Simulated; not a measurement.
The calculation used DFT PBE, scalar-relativistic, plane waves, PAW. All cells share a 420 eV cutoff and Γ-centred k meshes spaced at most about 0.3 Å⁻¹ (about 0.25 or finer for metals, 2π included). No spin polarisation.

Each guess is relaxed in cell and atoms at zero pressure, on a coarse mesh first where it starts far from rest and then on a converged one. The steps can't lower the symmetry of the start, but it can rise. Energies are static (0 K, no zero-point motion).

Two unrelaxed guesses for Lu3Pt2:

A.

```yaml
crystal:
  lattice:
    - [4.43683, 0.00000, 0.00000]
    - [-2.21841, 3.84240, 0.00000]
    - [0.00000, 0.00000, 5.50319]
  atoms:
    - { symbol: Lu, position: [0.66667, 0.33333, 0.24227] }
    - { symbol: Lu, position: [0.66667, 0.33333, 0.75773] }
    - { symbol: Lu, position: [0.00000, 0.00000, 0.50000] }
    - { symbol: Pt, position: [0.00000, 0.00000, 0.00000] }
    - { symbol: Pt, position: [0.33333, 0.66667, 0.50000] }
```

B.

```yaml
crystal:
  lattice:
    - [4.44711, 0.00000, 0.00000]
    - [-2.22355, 3.85131, 0.00000]
    - [0.00000, 0.00000, 5.44823]
  atoms:
    - { symbol: Lu, position: [0.00000, 0.00000, 0.00000] }
    - { symbol: Lu, position: [0.33333, 0.66667, 0.63300] }
    - { symbol: Lu, position: [0.66667, 0.33333, 0.36700] }
    - { symbol: Pt, position: [0.33333, 0.66667, 0.16000] }
    - { symbol: Pt, position: [0.66667, 0.33333, 0.84000] }
```

Problem. Do they relax into the same structure? If not, which is lower?

Solution. No. B ends lower, by 0.44 eV/atom. A: P-6m2 at 18.8 Å³/atom → P-6m2 at 24.9 Å³/atom; B: P-3m1 at 18.7 Å³/atom → P-3m1 at 23.4 Å³/atom. Counting all near atoms (those within 1.25 times the shortest distance at each site; a plus sign parts nearer from farther groups; a slash parts the counts of unlike sites), the end of A has Lu 3/10, Pt 3/6+2 and the end of B has Lu 5+6/6+6, Pt 8+3. End of A. Conventional cell: a = 4.467 Å, c = 7.198 Å. Lu on a site of symmetry 3m has 3 Pt at 3.01 Å, 1 Lu at 3.09 Å, 3 Lu at 3.30 Å, 3 Pt at 3.30 Å and 1 Lu at 4.11 Å; Lu on a site of symmetry -6m2 is surrounded by 3 Pt at 2.58 Å, 6 Lu at 3.30 Å and 2 Pt at 3.60 Å; Pt on its first site has 6 Lu at 3.01 Å and 2 Lu at 3.60 Å; 1 more site not described. End of B. Conventional cell: a = 4.785 Å, c = 5.911 Å. Around Lu on a site of symmetry -3m lie 6 Pt at 2.95 Å and 6 Lu at 3.40 Å; Lu on a site of symmetry 3m is surrounded by 5 Pt at 2.89–3.03 Å and 6 Lu at 3.38–3.40 Å; around Pt lie 8 Lu at 2.89–3.03 Å and 3 Pt at 3.46 Å.

Ends held by symmetry can be saddle points. Spin–orbit coupling, which can matter for Pt, is left out.
